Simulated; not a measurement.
Input

```yaml
crystal:
  lattice:
    - [3.7679299414, 0.0, 0.0]
    - [-1.8839649707, 3.2631230489, 0.0]
    - [0.0, 0.0, 2.3103632411]
  atoms:
    - { symbol: Co, position: [0.0, 0.0, 0.0] }
    - { symbol: Co, position: [0.3333333333, 0.6666666667, 0.5] }
    - { symbol: Co, position: [0.6666666667, 0.3333333333, 0.5] }
hamiltonian:
  xc: revpbe
  pseudopotentials:
    kind: paw
    paw:
      Co: "pseudopotentials/Co.paw"
basis:
  ecutwfc: 420
  fft_grid_basis: typed
kpoints:
  mp_grid: { grid: [10, 10, 15], shift: [0, 0, 0] }
magnetization:
  spin_polarized: false
scf:
  occupations: { method: fermi_dirac, width: 0.1 }
  lower_state_search: "off"
output:
  stress: true
```

Output

```
Engine: dft, x86_64-unknown-linux-gnu
Pseudopotentials: kind: paw
Pseudopotential: Co, paw, valence charge 17, recommended cutoff 420 eV (normal) 
Functional definition: revPBE
  parameter kappa = 1.245
  parameter beta = 0.06672455060314922
  exchange = pbe_x(kappa = kappa, mu = beta*pi^2/3)
  correlation = pbe_c(beta = beta)
Crystal: 3 atoms, lattice volume = 28.406 Å³
Basis set: ecut = 420 eV, 547 PW (Γ)
Bands: 31, of which v1, the nominal top of the filled ones, is band 26 counted from 1 (25 counted from 0)
Symmetry: 24 space group operations
Space group: P6/mmm (ITA 191), of the structure as read, at distance tolerance 3.1e-5 Å
k-points: 112 of 1500
Non-local potential: Co, projectors of the file, l = 0: 3, l = 1: 2, l = 2: 3, l = 3: 1
PAW form: soft (Blöchl's): semilocal exchange-correlation on the pseudo side does not see the compensation charge
PAW frozen core: Co, regenerated for the run's functional, and the local potential with it (the file was generated under x = pbe(κ = 0.804, μ = 0.2195149727645171), c = pbe(β = 0.06672455060314922))
PAW one-centre angular grid: Co, 590 points (default); XC on 64 Gauss nodes
Initial density: superposition of atomic densities (neutral atoms: chi_scale 0, normalization atom), corrected by the library's trained network
Initial wavefunctions: pseudopotential atomic-orbital guess
Functional: x = revpbe(κ = 1.245, μ = 0.2195149727645171), c = pbe(β = 0.06672455060314922)
SCF iter   1: F=—  HF=-15387.478640 eV  |F-HF|=—  |Δ(HF+E_count)|=         —  Δρ=4.30e-2  dr2=4.71e-1  ethr=1.77e-3  ⟨swp⟩=4.5  Hψ=11049  notcnv=0
SCF iter   2: F=—  HF=-15387.473303 eV  |F-HF|=—  |Δ(HF+E_count)|=   5.34e-3  Δρ=3.46e-2  dr2=3.20e-1  ethr=9.23e-4  ⟨swp⟩=1.0  Hψ=4368  notcnv=0
SCF iter   3: F=—  HF=-15387.466198 eV  |F-HF|=—  |Δ(HF+E_count)|=   7.11e-3  Δρ=9.18e-3  dr2=1.14e-2  ethr=6.27e-4  ⟨swp⟩=1.0  Hψ=3472  notcnv=0
SCF iter   4: F=—  HF=-15387.464608 eV  |F-HF|=—  |Δ(HF+E_count)|=   1.59e-3  Δρ=2.78e-3  dr2=9.54e-4  ethr=2.23e-5  ⟨swp⟩=1.0  Hψ=3472  notcnv=0
SCF iter   5: F=—  HF=-15387.464704 eV  |F-HF|=—  |Δ(HF+E_count)|=   9.65e-5  Δρ=6.29e-4  dr2=3.17e-5  ethr=1.87e-6  ⟨swp⟩=1.0  Hψ=3472  notcnv=0
SCF iter   6: F=—  HF=-15387.464710 eV  |F-HF|=—  |Δ(HF+E_count)|=   6.06e-6  Δρ=9.26e-5  dr2=4.25e-7  ethr=6.22e-8  ⟨swp⟩=2.5  Hψ=6080  notcnv=0
SCF iter   7: F=—  HF=-15387.464711 eV  |F-HF|=—  |Δ(HF+E_count)|=   9.15e-7  Δρ=3.86e-5  dr2=2.45e-7  ethr=1.96e-10  ⟨swp⟩=4.6  Hψ=13346  notcnv=0
SCF iter   8: F=-15387.464711 eV  HF=-15387.464711 eV  |F-HF|=7.11e-10  |Δ(HF+E_count)|=   2.01e-8  Δρ=5.79e-6  dr2=3.11e-9  ethr=1.96e-10  ⟨swp⟩=3.0  Hψ=12801  notcnv=0
SCF 1 converged in 8 iterations: F = -15387.464711 eV  dr2 = 3.11e-9
SCF converged after 8 iterations
Free energy (F): -15387.464711 eV
Harris-Foulkes:  -15387.464711 eV  (|F-HF|=7.11e-10)
Internal energy: -15387.206011 eV  (E = F + TS)
E sigma→0 (E₀):  -15387.335361 eV
Entropy (-TS):   -0.258700 eV (-86.233 meV/atom)
Fermi energy:    22.086155 eV
--- Per-component energies (eV) ---
  E_band       = -573.903611
  E_kinetic    = 1376.989080
  E_local      = -7934.409421  (includes V_loc(G=0)·N_el)
  E_nonlocal   = 1360.190654
  E_hartree    = 3357.414524
  E_xc         = -482.414204
  E_vxc        = -622.358401  (∫ρ·V_xc dr)
  E_paw        = -4557.211920  (= ΣΔE_a)
  E_vpaw       = -1469.147594  (= ΣTr[D̂ρ^β])
  E_aug_tail   = 0.000274  (compensation charges beyond the density's cutoff)
  E_ewald      = -8507.666135
  E_core_change = -0.098862  (= ΣΔE_core)
  E_smearing   = -0.258700  (= −TS)
  E_closure    = -0.000000  (closes the sum)
  Σ components = -15387.464711   (vs F -15387.464711, Δ=0.00e0)
--- Stress (GPa, compression-positive) ---
       39.645201       0.000000       0.000000
        0.000000      39.645201       0.000000
        0.000000       0.000000      37.606029
  P = ⅓ Tr σ = 38.9655 GPa (389.655 kbar)
```

Timing: the revPBE equation of state behind this (3 atoms in its input) took 1.5 s of wall time on 2 threads of Intel Xeon 6975P-C (Granite Rapids). The host was shared, so the time is rough. The program was a development build.
